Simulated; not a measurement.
## Mg₃Si₂H₄O₉: ²⁵Mg NMR of the central transition

Cell: a structure deposited in the COD, its atoms then relaxed with PBE in this cell.

```cif
data_Mg3Si2H4O9
_symmetry_space_group_name_H-M 'P31m'
_symmetry_Int_Tables_number 157
_cell_length_a 5.3250
_cell_length_b 5.3250
_cell_length_c 7.2590
_cell_angle_alpha 90.000
_cell_angle_beta 90.000
_cell_angle_gamma 120.000
loop_
_atom_site_label
_atom_site_type_symbol
_atom_site_symmetry_multiplicity
_atom_site_Wyckoff_symbol
_atom_site_fract_x
_atom_site_fract_y
_atom_site_fract_z
Mg Mg 3 c 0.3311 0.0000 0.4623
Si Si 2 b 0.3333 0.6667 0.0769
H6 H 3 c 0.6501 0.0000 0.7294
H9 H 1 a 0.0000 0.0000 0.1738
O10 O 2 b 0.3333 0.6667 0.2977
O12 O 3 c 0.5130 0.0000 0.9913
O15 O 3 c 0.6650 0.0000 0.5964
O18 O 1 a 0.0000 0.0000 0.3067
```

One atom of each set is listed.

Method: Kohn–Sham DFT, r2SCAN, plane waves and PAW, scalar-relativistic, 500 eV cutoff, Γ-centred 5×5×4 k-points, Fermi–Dirac smearing 0.02 eV.

²⁵Mg has I = 5/2 and Q = 199.4 mb (Pyykkö 2018); at 16.4 T its Larmor frequency is ν₀ = 42.8 MHz. Only the quadrupole interaction is simulated: positions count from each site's isotropic chemical shift, and J coupling is left out, as are shift anisotropy and dipolar coupling, which fast spinning averages.

(1) Simulate the second-order pattern (fast magic-angle spinning, Gaussian broadening 0.2 kHz) of site Mg (6 O at 2.02–2.14 Å).

Answers

(1) The calculation gives C_Q = 3.20 MHz and η = 0.70, so ν_Q = 0.479 MHz and the centre of gravity lies at -39.0 ppm (-1.67 kHz).

(offset (kHz), height): (-4.093, 0), (-3.983, 1), (-3.873, 4), (-3.762, 8), (-3.652, 9), (-3.542, 9), (-3.432, 13), (-3.322, 19), (-3.212, 23), (-3.102, 24), (-2.992, 25), (-2.881, 27), (-2.771, 28), (-2.661, 30), (-2.551, 32), (-2.441, 34), (-2.331, 38), (-2.221, 52), (-2.110, 84), (-2.000, 100), (-1.890, 88), (-1.780, 80), (-1.670, 81), (-1.560, 89), (-1.450, 89), (-1.340, 76), (-1.229, 64), (-1.119, 57), (-1.009, 52), (-0.899, 48), (-0.789, 45), (-0.679, 43), (-0.569, 40), (-0.458, 38), (-0.348, 37), (-0.238, 35), (-0.128, 28), (-0.018, 13), (0.092, 2), (0.202, 0)

The largest force is 0.4 eV/Å, so the atoms aren't at the calculated equilibrium and relaxing them would move these values. The entry's hydrogen positions were far off; the other atoms hardly move on relaxation.

The run took 27 s of wall time (27 s of CPU time) and 0.85 GiB at its peak, on 1 thread of Intel Xeon 6975P-C (Granite Rapids) (x86_64; 44 cores open to the job, memory cap 2.5 GiB, no GPU), a shared host with a load of 0.7 a core.
